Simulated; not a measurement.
## Is this CdSe structure a true minimum?

The cell was found from a structure generator's guess, not taken from experiment.

Computed with DFT PBE, scalar-relativistic, plane waves, PAW. Plane waves to 420 eV, a k mesh through Γ of 4×6×4 on the computed 8-atom cell and Gaussian smearing (0.02 eV); no spin polarisation.

The cell below (8 atoms, space group Pnma (No. 62)) is relaxed within its symmetry.

```yaml
crystal:
  lattice:
    - [8.16988, 0.00000, 0.00000]
    - [0.00000, 4.50612, 0.00000]
    - [0.00000, 0.00000, 7.47768]
  atoms:
    - { symbol: Cd, position: [0.15919, 0.25000, 0.60102] }
    - { symbol: Cd, position: [0.34081, 0.75000, 0.10102] }
    - { symbol: Cd, position: [0.65919, 0.25000, 0.89898] }
    - { symbol: Cd, position: [0.84081, 0.75000, 0.39898] }
    - { symbol: Se, position: [0.82247, 0.25000, 0.59608] }
    - { symbol: Se, position: [0.67753, 0.75000, 0.09608] }
    - { symbol: Se, position: [0.32247, 0.25000, 0.90392] }
    - { symbol: Se, position: [0.17753, 0.75000, 0.40392] }
```

For the test it was strained at random (σ = 1.5 % a component), the atoms were moved at random (σ = 0.10 Å), and all was relaxed again on a coarse 4×2×2 mesh (in the run’s order of axes) with 0.10 eV smearing, with no symmetry imposed.

Q: Does it come back?

A: It returns, within 1 meV/atom of the unmoved cell on that mesh and with the same symmetry when read at 0.1 Å (P1 at 0.01 Å, so small strains and shifts remain). So it is stable against the distortions that fit this cell and that this random move excites. Modes that don't fit the cell aren't tested.

Wall-clock times with 8 atoms in the input, where recorded: PBE single point, 6.5 s; PBE cell relaxation (2 runs), 51 to 55 s each. They ran on one thread of AMD EPYC 9R14 (Zen 4). Launch command: `dft run input.yaml --threads 1 --pin off --max-ram 2560MiB --backend cpu --events-out ev --progress --plain --runs-dir out`. The times give a sense of scale, and aren't a controlled comparison. The hosts were shared, so the times are rough. The program was a development build.
